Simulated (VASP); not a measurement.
A run of VASP 6.6.1 is set up as follows.

Contents of INCAR:

```
ALGO = Normal
EDIFF = 1E-6
ENCUT = 520
GGA = PE
ISIF = 2
ISMEAR = -1
LASPH = True
LCHARG = False
LREAL = False
LWAVE = False
NBANDS = 11
NELM = 100
PREC = Accurate
SIGMA = 0.02
```

File KPOINTS:

```
k-points
0
Gamma
  6 6 6
```

POSCAR

```
AlAs
1.0
    3.2533489249      0.0000000000      0.0000000000
    0.0000000000      3.2533489249      0.0000000000
    0.0000000000      0.0000000000      3.2533489249
Al As
1 1
Direct
    0.0000000000      0.0000000000      0.0000000000
    0.5000000000      0.5000000000      0.5000000000
```

Potentials or basis: VASP PAW PBE potentials, release 64 (Al, As).

Launch:

```console
$ cat potpaw_PBE.64/Al/POTCAR potpaw_PBE.64/As/POTCAR > POTCAR
$ mpirun -np 1 vasp_std > vasp.out
```

**Question.** Predict the pressure.

**Answer.** 2.0 GPa.

**Question.** What does it give for the band gap on the k mesh?

**Answer.** None (metal or under the smearing width).

Cost: the PBE single point behind this (2 atoms in its input) took 10 s of wall time on one MPI rank of AMD EPYC 7R43 (Zen 3). The host was shared, so the time is rough.
